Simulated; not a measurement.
**Cell size: P started on a Ge site in diamond Ge, PBEsol**

Calculated with an electronic-structure code (density functional theory, PAW, plane waves); no spin–orbit coupling unless a column names it. The same defect in supercells of different size, relaxed with PBEsol. Formation energies against the elements, Fermi level at the valence top; assumed dielectric constant 16.0. The cell of about 128 atoms has the shape of the primitive cell, so its k point is another point of the crystal's zone.

```
charge  atoms    k point  without corrections (eV)  monopole (eV)  alignment (eV)  corrected (eV)  moment (μB)  wall time, shared host (relaxation)
    +1     64  (¼, ¼, ¼)                      0.27           0.11           -0.04            0.34  0 (no spin)                3.9 s on NVIDIA GB200
    +1    128  (¼, ¼, ¼)                      0.21           0.09           -0.02            0.28          0.0                 15 s on NVIDIA GB200
    −1     64  (¼, ¼, ¼)                      0.39           0.11           -0.02            0.48  0 (no spin)                6.5 s on NVIDIA GB300
    −1    128  (¼, ¼, ¼)                      0.26           0.09           -0.03            0.32          0.0                 16 s on NVIDIA GB200
```

Task: How far do the cells differ, before and after the corrections?

Result: q = +1: 0.06 eV before, 0.06 eV after; q = −1: 0.13 eV before, 0.16 eV after. What remains can come from the overlap of the defect's states with their images, strain, the one k point and ends in slightly different structures.

Image-charge electrostatics doesn't explain the size dependence: the monopole term is larger in the smaller cell, which already has the higher energy, so it can't bring the two cells together. The stronger drift of the negative state probably reflects its orbital character. Substitutional P has one valence electron more than Ge. Once ionised, it completes four bonds and leaves a compact positive core, whereas the electrons added on the way to the negative state should enter extended, conduction-band-like orbitals. Their energy follows the band dispersion sampled in each cell, and a correction built for a localised charge suits them poorly.

With the Fermi level at the valence top, the two charge states lie unexpectedly close in energy for a shallow donor, which should strongly favour the positive one there. The likely cause is the near-closure of the Ge gap by a semilocal functional, which puts conduction states too close to the valence top. The negative-state energies are therefore no evidence for a localised acceptor state of P.
